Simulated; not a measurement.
## Sc started on a Si site in β-Si3N4, 42 atoms, charge 0

The calculation used DFT, HSE06, PAW, plane waves.

Command (of this form; memory limits and the device number are left out):

```sh
dft run in.yaml --threads 7 --pin off --runs-dir r --events-out ev --progress --plain
```

The input less its lattice and atoms (starting moments on atoms near the defect: 1 μB in all):

```yaml
crystal:
  symmetry: { detect: false }
kpoints:
  mp_grid: { grid: [1, 1, 1], shift: [0.25, 0.25, 0.25] }
hamiltonian:
  xc: hse06
magnetization:
  spin_polarized: true
scf:
  occupations: { method: fermi_dirac, width: 0.01 }
relax:
  f_tol: 0.03
  max_steps: 80
  escape_saddle: false
  adjacent_minimum: "off"
output:
  forces: true
  eigenvalues: true
  populations: true
  eigenstates: { kpoints: [[0.25, 0.25, 0.25]], e_range: [-6.0, 6.0], localisation: true }
```

Start:

```
Si Sc N
1.0
     7.62472    0.00000    0.00000
    -3.81236    6.60320    0.00000
     0.00000    0.00000    8.73130
Si Sc N
17 1 24
Direct
  0.16824 0.76216 0.08379
  0.16870 0.78435 0.41651
  0.16835 0.76179 0.74951
  0.22898 0.39895 0.07667
  0.22870 0.39932 0.75549
  0.59182 0.82539 0.08220
  0.59889 0.83966 0.41598
  0.59035 0.82469 0.75075
  0.82962 0.23415 0.24943
  0.82923 0.23447 0.58285
  0.82411 0.23177 0.91629
  0.76082 0.59130 0.24861
  0.76093 0.59149 0.58410
  0.76398 0.59204 0.91648
  0.41264 0.17303 0.24230
  0.41303 0.17292 0.58954
  0.40365 0.16784 0.91644
  0.25819 0.41750 0.41593
  0.32910 0.66049 0.08294
  0.34323 0.71082 0.41574
  0.32844 0.66040 0.75060
  0.67079 0.33431 0.24565
  0.67067 0.33469 0.58620
  0.66368 0.33188 0.91659
  0.33685 0.02019 0.08061
  0.32314 0.04739 0.41588
  0.33736 0.02050 0.75171
  0.97005 0.30262 0.08104
  0.95750 0.29336 0.41637
  0.96943 0.30201 0.75125
  0.69669 0.66949 0.08161
  0.68046 0.65958 0.41640
  0.69584 0.66904 0.75126
  0.67533 0.97232 0.24536
  0.67404 0.97184 0.58703
  0.66741 0.96878 0.91629
  0.02382 0.70676 0.25029
  0.02389 0.70728 0.58300
  0.02532 0.69680 0.91657
  0.31847 0.32808 0.22218
  0.31729 0.32697 0.60956
  0.29315 0.31840 0.91596
```

Steps:

```csv
step,energy less the first (eV),largest force component (eV/Å)
start,0.000,1.407
1,-0.150,1.141
2,-0.221,0.552
3,-0.250,0.103
4,-0.250,0.102
5,-0.252,0.038
6,-0.252,0.016
```

A structure on the way, about -0.22 eV from the start:

```
Si Sc N
1.0
     7.62472    0.00000    0.00000
    -3.81236    6.60320    0.00000
     0.00000    0.00000    8.73130
Si Sc N
17 1 24
Direct
  0.17229 0.76666 0.08345
  0.16730 0.79298 0.41586
  0.17275 0.76695 0.74908
  0.22569 0.39693 0.07868
  0.22549 0.39691 0.75395
  0.59224 0.82250 0.08253
  0.61128 0.84235 0.41608
  0.59211 0.82239 0.75024
  0.82540 0.23351 0.24946
  0.82477 0.23283 0.58314
  0.82039 0.22968 0.91627
  0.76289 0.59079 0.24812
  0.76344 0.59115 0.58398
  0.76766 0.59190 0.91598
  0.41141 0.17508 0.24190
  0.41093 0.17551 0.59089
  0.40432 0.17166 0.91614
  0.24746 0.40205 0.41638
  0.32904 0.66086 0.09433
  0.34522 0.71100 0.41497
  0.32907 0.66065 0.74116
  0.66917 0.33469 0.24702
  0.66900 0.33481 0.58575
  0.66366 0.33263 0.91597
  0.33787 0.02316 0.08008
  0.32606 0.04931 0.41638
  0.33796 0.02328 0.75231
  0.96613 0.29973 0.08133
  0.95089 0.28866 0.41641
  0.96579 0.29920 0.75117
  0.70195 0.67161 0.08132
  0.68834 0.66366 0.41608
  0.70260 0.67214 0.75068
  0.67312 0.97017 0.24561
  0.67164 0.96944 0.58681
  0.66357 0.96515 0.91640
  0.02701 0.70860 0.25008
  0.02780 0.70852 0.58194
  0.03005 0.69633 0.91612
  0.31335 0.32437 0.22225
  0.31268 0.32468 0.61041
  0.29242 0.32240 0.91627
```

End:

```xyz
42
Lattice="7.6247 0.0000 0.0000 -3.8124 6.6032 0.0000 0.0000 0.0000 8.7313" Properties=species:S:1:pos:R:3 pbc="T T T"
Si   -1.6083    5.0545    0.7257
Si   -1.7398    5.2271    3.6334
Si   -1.6076    5.0556    6.5443
Si    0.2121    2.6270    0.6811
Si    0.2104    2.6276    6.5876
Si    1.3739    5.4327    0.7173
Si    1.4318    5.5609    3.6336
Si    1.3726    5.4318    6.5539
Si    5.4068    1.5377    2.1746
Si    5.4053    1.5364    5.0942
Si    5.3861    1.5179    8.0003
Si    3.5644    3.9048    2.1665
Si    3.5657    3.9057    5.1014
Si    3.5904    3.9091    7.9999
Si    2.4746    1.1564    2.1112
Si    2.4728    1.1579    5.1569
Si    2.4302    1.1303    8.0002
Sc    0.3469    2.6744    3.6327
N    -0.0106    4.3618    0.7894
N    -0.0815    4.6898    3.6313
N    -0.0115    4.3618    6.4916
N     3.8299    2.2119    2.1532
N     3.8289    2.2124    5.1155
N     3.7944    2.1952    8.0004
N     2.4863    0.1491    0.6994
N     2.2949    0.3253    3.6344
N     2.4861    0.1508    6.5685
N     6.2308    1.9792    0.7097
N     6.1516    1.8984    3.6353
N     6.2298    1.9772    6.5589
N     2.7844    4.4325    0.7113
N     2.7163    4.3851    3.6343
N     2.7848    4.4329    6.5569
N     1.4244    6.4064    2.1420
N     1.4206    6.4040    5.1268
N     1.3877    6.3785    8.0009
N    -2.4928    4.6741    2.1826
N    -2.4907    4.6750    5.0857
N    -2.4380    4.6023    8.0001
N     1.1591    2.1503    1.9390
N     1.1557    2.1514    5.3270
N     1.0065    2.1248    7.9994
```

The calculation finished and met its thresholds.

Time: 5.6 min of wall time on 7 threads of a Neoverse-V2 processor, on a host shared with other runs; peak host memory 1.7 GiB.

Question: How much energy did the relaxation gain, and which atom moved most?

Answer: 0.25 eV in 6 steps, from a start with small random displacements; atom 18 (Sc) moved 0.09 Å, the median atom 0.02 Å (drift of the whole cell removed).

The moment started at 1 μB and ended at 1.0 μB; no other spin state is shown. The one k point has no symmetry partners, which can distort the end along one axis.
